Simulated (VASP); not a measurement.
# CdSe (Cadmoselite): what each functional gives, and what it costs

Wanted: bands and gap of CdSe (Cadmoselite) from one functional after another. The levels: LDA, PBE, r2SCAN, TB-mBJ, LAK, HSE06, HSE03, HSEsol, r2SCAN-EpsX, B3LYP, PBE + SOC, HSE06 + SOC and TB-mBJ + SOC. LASPH is on for some levels and off for others; the table marks which. The start is a cell from a database of measured crystal structures.

Method: LDA; plane waves and PAW (Cd, Se), in the first sound run; inputs show where later runs differ, in VASP 6.6.1.

The database entry behind the starting cell differs from later determinations by our own check (inner coordinate of an old entry), so it need not match the best structure at ambient conditions.

## Step 1: Starting point

The structure is hexagonal, space group P6_3mc (No. 186). Conventional cell: a = 4.300 Å, b = 4.300 Å, c = 7.020 Å, α = 90.00°, β = 90.00°, γ = 120.00°. Cd has 4 Se at 2.61 to 2.70 Å nearest. Nearest to Se lie 4 Cd at 2.61 to 2.70 Å. Farther neighbours and most contacts between anions are not listed.

## Step 2: Bands with LDA, k 4×4×2

The mesh alone shows little of the dispersion and can miss band extrema, so KPOINTS_OPT adds a path through the symmetry points after the self-consistent cycle. LDA, the lowest rung, knows the local density alone.

INCAR

```
SYSTEM = CdSe
PREC = Accurate
ENCUT = 400
EDIFF = 1E-06
NELM = 100
ISMEAR = 0
SIGMA = 0.02
LREAL = .FALSE.
ALGO = Normal
GGA = CA
NBANDS = 32
LORBIT = 11
LWAVE = .FALSE.
LCHARG = .FALSE.
KPAR = 4
NCORE = 2
```

POSCAR

```
CdSe
1.0
    4.3000000000      0.0000000000      0.0000000000
   -2.1500000000      3.7239092363      0.0000000000
    0.0000000000      0.0000000000      7.0200000000
Cd Se
2 2
Direct
    0.3333333333      0.6666666667      0.0000000000
    0.6666666667      0.3333333333      0.5000000000
    0.3333333333      0.6666666667      0.3850000000
    0.6666666667      0.3333333333      0.8850000000
```

KPOINTS

```
Automatic mesh
0
Gamma
4 4 2
0 0 0
```

KPOINTS_OPT

```
Line mode
16
Line-mode
Reciprocal
  0.00000000   0.00000000   0.00000000 GAMMA
  0.50000000   0.00000000   0.00000000 M

  0.50000000   0.00000000   0.00000000 M
  0.33333333   0.33333333   0.00000000 K

  0.33333333   0.33333333   0.00000000 K
  0.00000000   0.00000000   0.00000000 GAMMA

  0.00000000   0.00000000   0.00000000 GAMMA
  0.00000000   0.00000000   0.50000000 A

  0.00000000   0.00000000   0.50000000 A
  0.50000000   0.00000000   0.50000000 L

  0.50000000   0.00000000   0.50000000 L
  0.33333333   0.33333333   0.50000000 H

  0.33333333   0.33333333   0.50000000 H
  0.00000000   0.00000000   0.50000000 A

  0.50000000   0.00000000   0.50000000 L
  0.50000000   0.00000000   0.00000000 M

  0.33333333   0.33333333   0.00000000 K
  0.33333333   0.33333333   0.50000000 H
```

The projector-augmented-wave data sets are Cd and Se (PBE family, release 64).

Command:

```bash
> mpirun -np 8 vasp_std
```

Numbers of over 12 decimals in the logs are rounded to 6 here.

Log:

```text
[banner, memory and clock lines left out]
running    8 mpi-ranks, on    1 nodes
 distrk:  each k-point on    2 cores,    4 groups
 distr:  one band on    2 cores,    1 groups

 POSCAR found type information on POSCAR CdSe
 POSCAR found :  2 types and       4 ions
|                                                                             |
|               ----> ADVICE to this user running VASP <----                  |
|                                                                             |
|     You enforced a specific xc type in the INCAR file but a different       |
|     [... a line on the potential file left out ...]
|     I HOPE YOU KNOW WHAT YOU ARE DOING!                                     |
|                                                                             |

 LDA part: xc-table for (Slater(with rela. corr.)+CA(PZ))
 , standard interpolation
 POSCAR, INCAR and KPOINTS ok, starting setup
 FFT: planning ... GRIDC
 FFT: planning ... GRID_SOFT
 FFT: planning ... GRID
 WAVECAR not read
 entering main loop
       N       E                     dE             d eps       ncg     rms          rms(c)
DAV:   1     0.213091210226E+03    0.21309E+03   -0.14756E+04   512   0.837E+02
DAV:   2    -0.391924195168E+01   -0.21701E+03   -0.20793E+03   592   0.246E+02
DAV:   3    -0.143394288459E+02   -0.10420E+02   -0.10370E+02   640   0.549E+01
DAV:   4    -0.143992977908E+02   -0.59869E-01   -0.59863E-01   552   0.412E+00
DAV:   5    -0.143996551789E+02   -0.35739E-03   -0.35739E-03   624   0.285E-01    0.806E+00
DAV:   6    -0.135535473169E+02    0.84611E+00   -0.12262E+00   664   0.115E+01    0.654E+00
DAV:   7    -0.135127030967E+02    0.40844E-01   -0.41285E-01   608   0.290E+00    0.308E+00
DAV:   8    -0.135061936049E+02    0.65095E-02   -0.40059E-02   576   0.175E+00    0.319E-01
DAV:   9    -0.135051181433E+02    0.10755E-02   -0.52926E-03   592   0.774E-01    0.830E-02
DAV:  10    -0.135050518432E+02    0.66300E-04   -0.39927E-04   576   0.180E-01    0.460E-02
DAV:  11    -0.135050799505E+02   -0.28107E-04   -0.12686E-04   592   0.718E-02    0.237E-02
DAV:  12    -0.135050672537E+02    0.12697E-04   -0.25534E-05   584   0.464E-02    0.109E-02
DAV:  13    -0.135050673848E+02   -0.13108E-06   -0.36890E-06   584   0.745E-03
   1 F= -.13505067E+02 E0= -.13505067E+02  d E =-.309140E-11
 Start KPOINTS_OPT (optional k-point list driver)
k-point batch [1-8\144]
       N       E                     dE             ncg
DAV:   1     0.207479478663E+03   -0.10418E+04      520
DAV:   2    -0.148211679918E+04   -0.16896E+04      592
DAV:   3    -0.156580217040E+04   -0.83685E+02      584
DAV:   4    -0.156631351344E+04   -0.51134E+00      560
DAV:   5    -0.156631663196E+04   -0.31185E-02      616
DAV:   6    -0.156631667371E+04   -0.41746E-04      552
DAV:   7    -0.156631667453E+04   -0.82384E-06      528
[...]
k-point batch [137-144\144]
       N       E                     dE             ncg
DAV:   1     0.353233908665E+02   -0.82111E+04      512
DAV:   2    -0.159279086982E+04   -0.16281E+04      592
DAV:   3    -0.166468767467E+04   -0.71897E+02      600
DAV:   4    -0.166506319191E+04   -0.37552E+00      600
DAV:   5    -0.166506547274E+04   -0.22808E-02      624
DAV:   6    -0.166506550040E+04   -0.27661E-04      624
DAV:   7    -0.166506550082E+04   -0.42854E-06      560
```

Wall time 15 s (8 MPI ranks of Intel Xeon 6975P-C (Granite Rapids), shared host); peak memory 1.5 GiB; 1.9 min of CPU time.

Lines that name or quote the potential files are left out of all logs, and their timing lines are given in words.

From OUTCAR (step 2):

```text
ion  position               nearest neighbor table
   1  0.333  0.667  0.000-   4 2.61   4 2.61   4 2.61   3 2.70
   2  0.667  0.333  0.500-   3 2.61   3 2.61   3 2.61   4 2.70
   3  0.333  0.667  0.385-   2 2.61   2 2.61   2 2.61   1 2.70
   4  0.667  0.333  0.885-   1 2.61   1 2.61   1 2.61   2 2.70

  LATTYP: Found a hexagonal cell.
 ALAT       =     4.3000000000
 C/A-ratio  =     1.6325581395

 Subroutine GETGRP returns: Found 12 space group operations
 (whereof  6 operations were pure point group operations)

The static configuration has the point symmetry C_3v.
 The point group associated with its full space group is C_6v.

 Found      8 irreducible k-points:

   k-points           NKPTS =      8   k-points in BZ     NKDIM =      8   number of bands    NBANDS=     32

   dimension x,y,z NGX =    28 NGY =   28 NGZ =   48
   dimension x,y,z NGXF=    56 NGYF=   56 NGZF=   96

   ENCUT  =  400.0 eV  29.40 Ry    5.42 a.u.   7.01  7.01 11.45*2*pi/ulx,y,z

   NELECT =      36.0000    total number of electrons

 k-points in reciprocal lattice and weights: Automatic mesh
   0.00000000  0.00000000  0.00000000       0.031
   0.25000000 -0.00000000  0.00000000       0.188
   0.50000000 -0.00000000  0.00000000       0.094
   0.25000000  0.25000000  0.00000000       0.188
   0.00000000  0.00000000  0.50000000       0.031
   0.25000000 -0.00000000  0.50000000       0.188
   0.50000000 -0.00000000  0.50000000       0.094
   0.25000000  0.25000000  0.50000000       0.188

 average (electrostatic) potential at core
       1 -39.9657       2 -39.9657       3 -56.3836       4 -56.3836

 E-fermi :   0.7450

 k-point     1 :       0.0000    0.0000    0.0000
  band No.  band energies     occupation
    ...
     14      -0.0791      2.00000
     15      -0.0791      2.00000
     16       0.6425      2.00000
     17       0.6573      2.00000
     18       0.6573      2.00000
     19       1.1018      0.00000
     20       2.5532      0.00000
     21       6.3678      0.00000
     22       6.3678      0.00000
     23       6.6252      0.00000
    ...

 k-point     2 :       0.2500   -0.0000    0.0000
  band No.  band energies     occupation
    ...
     14      -1.9445      2.00000
     15      -1.5963      2.00000
     16      -0.7212      2.00000
     17       0.1985      2.00000
     18       0.2170      2.00000
     19       3.0970      0.00000
     20       3.9108      0.00000
     21       5.6791      0.00000
     22       6.3733      0.00000
     23       7.0829      0.00000
    ...

 k-point     3 :       0.5000   -0.0000    0.0000
  band No.  band energies     occupation
    ...
     14      -3.1599      2.00000
     15      -1.9742      2.00000
     16      -1.2443      2.00000
     17      -0.6244      2.00000
     18      -0.1954      2.00000
     19       3.7040      0.00000
     20       3.7609      0.00000
     21       5.2779      0.00000
     22       6.6407      0.00000
     23       7.1645      0.00000
    ...

  Total       -0.6291642     -0.6291642     -2.0398700      0.0000000     -0.0000000     -0.0000000
  in kB       -8.9674703     -8.9674703    -29.0742433      0.0000000     -0.0000000     -0.0000000
  external PRESSURE =     -15.6697280 kB  Pullay stress =       0.0000000 kB

  energy-cutoff  :      400.00
  volume of cell :      112.41
      direct lattice vectors                 reciprocal lattice vectors
     4.300000000  0.000000000  0.000000000     0.232558140  0.134267504  0.000000000
    -2.150000000  3.723909236  0.000000000     0.000000000  0.268535009  0.000000000
     0.000000000  0.000000000  7.020000000     0.000000000  0.000000000  0.142450142

 POSITION                                       TOTAL-FORCE (eV/Angst)
 -----------------------------------------------------------------------------------
     -0.00000      2.48261      0.00000         0.000000     -0.000000      0.282434
      2.15000      1.24130      3.51000        -0.000000     -0.000000      0.282434
     -0.00000      2.48261      2.70270         0.000000     -0.000000     -0.282434
      2.15000      1.24130      6.21270         0.000000      0.000000     -0.282434
 -----------------------------------------------------------------------------------
    total drift:                               -0.000000     -0.000000      0.000111

  FREE ENERGIE OF THE ION-ELECTRON SYSTEM (eV)
  ---------------------------------------------------
  free  energy   TOTEN  =       -13.5050673848 eV

  energy  without entropy=      -13.5050673848  energy(sigma->0) =      -13.50506738

 total charge
# of ion       s       p       d       tot
------------------------------------------
    1        0.453   0.323   9.549  10.324
    2        0.453   0.323   9.549  10.324
    3        1.447   2.376   0.023   3.846
    4        1.447   2.376   0.023   3.846
--------------------------------------------------
tot          3.800   5.398  19.143  28.340

[... 3 further parts left out ...]
```

Spin-orbit coupling is off here; it would split degenerate levels, and it lifts a valence top of Se p states by about 0.1 eV. The PAW data sets were made with PBE, though LDA sets exist; this is a small mismatch.

Numbers from this step:

| Item | Value |
| --- | --- |
| SCF cycles | 13 |
| electrons | 36 |
| bands | 32 |
| irreducible k-points | 8 |
| symmetry operations | 12 |
| free energy (TOTEN) | -13.51 eV |
| Fermi energy | 0.745 eV |
| pressure | -1.567 GPa |
| metallic | no |
| least gap on mesh and path | 0.4444 eV |
| least direct gap on mesh and path | 0.4444 eV |
| valence top at k | 0, 0, 0 |
| conduction bottom at k | 0, 0, 0 |
| least direct gap at k | 0, 0, 0 |

Electronic bands along the path, in eV, zero at the valence-band top; v1 is the highest filled band, c1 the lowest empty one:

```csv
point,v4,v3,v2,v1,c1,c2,c3,c4
Γ,-0.74,-0.01,0.00,0.00,0.44,1.90,5.71,5.71
0.53 of the way,-2.38,-1.44,-0.52,-0.48,2.54,3.26,5.02,5.67
M,-2.63,-1.90,-1.28,-0.85,3.05,3.10,4.62,5.98
0.47 of the way,-2.70,-2.19,-1.42,-1.32,3.71,3.99,4.48,5.94
K,-3.15,-1.84,-1.84,-1.83,4.17,4.68,4.68,6.86
0.47 of the way,-2.61,-1.87,-0.88,-0.65,3.04,4.05,4.99,5.21
Γ,-0.74,-0.01,0.00,0.00,0.44,1.90,5.71,5.71
0.47 of the way,-0.65,-0.65,-0.10,-0.10,1.47,1.99,5.55,5.79
A,-0.38,-0.38,-0.38,-0.38,2.13,2.13,5.64,5.64
0.47 of the way,-1.36,-1.36,-0.89,-0.89,3.20,3.20,4.79,4.79
L,-1.41,-1.41,-1.33,-1.33,2.78,2.78,4.61,4.61
0.47 of the way,-2.03,-2.03,-1.16,-1.16,3.27,3.27,5.01,5.01
H,-2.56,-2.56,-1.08,-1.08,3.61,3.61,5.71,5.71
0.47 of the way,-1.49,-1.49,-1.28,-1.28,3.61,3.61,4.84,4.84
A,-0.38,-0.38,-0.38,-0.38,2.13,2.13,5.64,5.64
jump to L,-1.41,-1.41,-1.33,-1.33,2.78,2.78,4.61,4.61
0.53 of the way,-2.21,-1.78,-1.10,-1.01,2.65,3.15,4.97,5.11
M,-2.63,-1.90,-1.28,-0.85,3.05,3.10,4.62,5.98
jump to K,-3.15,-1.84,-1.84,-1.83,4.17,4.68,4.68,6.86
0.47 of the way,-3.01,-2.04,-1.50,-1.50,4.22,4.22,4.58,6.27
H,-2.56,-2.56,-1.08,-1.08,3.61,3.61,5.71,5.71
```

Of the projections kept (Cd, Se), the largest for each band there; the rest of the weight can lie on other orbitals:

```csv
point,v4,v3,v2,v1,c1,c2,c3,c4
Γ,Se 0.78,Se 0.83,Se 0.80,Se 0.80,Cd 0.55,Cd 0.68,Cd 0.76,Cd 0.76
M,Se 0.74,Se 0.78,Se 0.77,Se 0.79,Cd 0.53,Cd 0.69,Se 0.59,Se 0.63
K,Se 0.76,Se 0.76,Se 0.76,Se 0.75,Cd 0.63,Se 0.58,Se 0.58,Se 0.78
Γ,Se 0.78,Se 0.83,Se 0.80,Se 0.80,Cd 0.55,Cd 0.68,Cd 0.76,Cd 0.76
A,Se 0.79,Se 0.79,Se 0.79,Se 0.79,Cd 0.53,Cd 0.53,Se 0.59,Se 0.59
L,Se 0.78,Se 0.78,Se 0.78,Se 0.78,Cd 0.63,Cd 0.63,Cd 0.63,Cd 0.63
```

Force by atom:

| atom | x (eV/Å) | y (eV/Å) | z (eV/Å) | size |
| --- | --- | --- | --- | --- |
| Cd1 | 0.000 | 0.000 | 0.282 | 0.282 |
| Cd2 | 0.000 | 0.000 | 0.282 | 0.282 |
| Se3 | 0.000 | 0.000 | -0.282 | 0.282 |
| Se4 | 0.000 | 0.000 | -0.282 | 0.282 |

The gap is 0.44 eV, direct at Γ.

(Continued in part 2 of 9.)

[Lines on the potential files, build, host, timing and source positions are cut from VASP's logs without a mark.]

[Logs are printed without paths, hosts, clocks, repeated set-up lines and the standing remarks that a program may print on its own settings, such as how far it seeks lower states.]

[Hosts, paths, dates, database ids (printed as entryN), source tags and the programs' standing remarks are cut or masked in the printed files.]

[A measured line is paired with the nearest computed mode of its activity, which favours agreement.]

[In band tables of VASP the shares of atoms and orbitals are scaled to a sum of 1 inside the atoms' spheres.]
